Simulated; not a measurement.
17O NMR of the central transition in CsMgAsH12O10

Cell: a measured structure from the Crystallography Open Database (COD), its atoms then relaxed with PBE in this cell.

Space group F-43m (No. 216); a = 10.1609 Å.

| site | Wyckoff | site symmetry | x | y | z |
| --- | --- | --- | --- | --- | --- |
| Cs | 4c | -43m | 0.7500 | 0.2500 | 0.7500 |
| Mg | 4a | -43m | 0.0000 | 0.0000 | 0.0000 |
| H | 48h | ..m | 0.2621 | 0.4431 | 0.5569 |
| As | 4d | -43m | 0.2500 | 0.7500 | 0.2500 |
| O16 | 24f | 2.mm | 0.2050 | 0.5000 | 0.5000 |
| O22 | 16e | .3m | 0.3473 | 0.6527 | 0.3473 |

One atom of each set is listed; the run and its k-mesh use a cell of 25 atoms with edges of 7.18, 7.18, 7.18 Å.

Computed with an electronic-structure code: DFT, PBE, plane waves and PAW, scalar-relativistic, 420 eV cutoff, Γ-centred 3×3×3 k-points, fixed occupations.

17O has I = 5/2 and Q = -25.58 mb (Pyykkö 2018); at 18.8 T its Larmor frequency is ν₀ = 108.6 MHz. Only the quadrupole interaction is simulated: positions count from each site's isotropic chemical shift, and J coupling is left out, as are shift anisotropy and dipolar coupling, which fast spinning averages.

(1) Simulate the second-order pattern (fast magic-angle spinning, Gaussian broadening 0.3 kHz) of site O22 (1 As at 1.71 Å; also 3 H at 1.63 Å).

## Answers

(1) The calculation gives C_Q = -7.74 MHz and η = 0.00, so ν_Q = 1.16 MHz and the centre of gravity lies at -30.5 ppm (-3.31 kHz).

```tsv
offset (kHz)	height
-8.637	0
-8.434	1
-8.232	3
-8.029	5
-7.826	5
-7.623	5
-7.420	5
-7.217	5
-7.014	5
-6.811	5
-6.609	5
-6.406	6
-6.203	6
-6.000	6
-5.797	6
-5.594	7
-5.391	18
-5.188	65
-4.986	74
-4.783	53
-4.580	44
-4.377	40
-4.174	37
-3.971	36
-3.768	35
-3.565	34
-3.362	34
-3.160	34
-2.957	35
-2.754	36
-2.551	37
-2.348	39
-2.145	42
-1.942	47
-1.739	54
-1.537	70
-1.334	100
-1.131	68
-0.928	9
-0.725	0
```

An axis of threefold or higher order runs through O22, so V_zz lies along it and η is zero.

Time and hardware: the run behind this (25 atoms in its input) took 2.5 min of wall time on one thread of Arm Neoverse V2. The command was `dft run input.yaml --threads 1 --pin off --max-ram 3072MiB --backend cpu --events-out ev --progress --plain --runs-dir out`. The host was shared, so the time is rough. The program was a development build.
